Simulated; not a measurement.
Au₂S

```
S Au
1.0
     0.00000    3.10860    3.10860
     3.10860    0.00000    3.10860
     3.10860    3.10860    0.00000
S Au
1 2
Direct
  0.00000 0.00000 0.00000
  0.25000 0.25000 0.25000
  0.75000 0.75000 0.75000
```

Atom numbers follow the list: S1, Au2, Au3.

The cell was built from the fluorite type and relaxed in the same program, and has space group Fm-3m; it needn't be a known or the stable phase.

Spin–orbit coupling is left out, though it moves levels of the heavy atoms by tenths of an eV or more.

Levels of theory: DFT, PBE, all-electron LAPW, scalar-relativistic; DFT, PBE, PAW with the program's default frozen-core files, scalar-relativistic.

For LAPW: a Γ-centred 13×13×13 k mesh, Fermi–Dirac smearing of 0.05 eV, basis error target 0.5 meV/atom, no spin polarisation. PAW takes a cutoff of 420 eV at this cell. The runs share mesh, smearing and spin set-up. Values come from LAPW unless marked.

```yaml
Band_gap: none at this level of theory (metallic, semimetallic, or a small gap that the functional closes)
Density_of_states_at_the_Fermi_level_0.2_eV_bin: 1.25 states/eV per cell
Löwdin_charges_with_0.28_e_of_the_cell_spilling_out_of_the_atomic_basis_so_their_sizes_and_signs_hang_on_that_basis: S1 -0.50, Au2 0.39 e
Bader_charges_from_the_PAW_run: S1 -0.28, Au2 +0.14 e
Volume_per_atom: 20.03 Å³
Pressure_at_this_cell: 0.01 GPa
```

Timing: of two timed runs behind this (inputs of 3 atoms), the shorter took 18 s of wall time and the longer 91 s, on one thread (processor not recorded). The program was a development build.
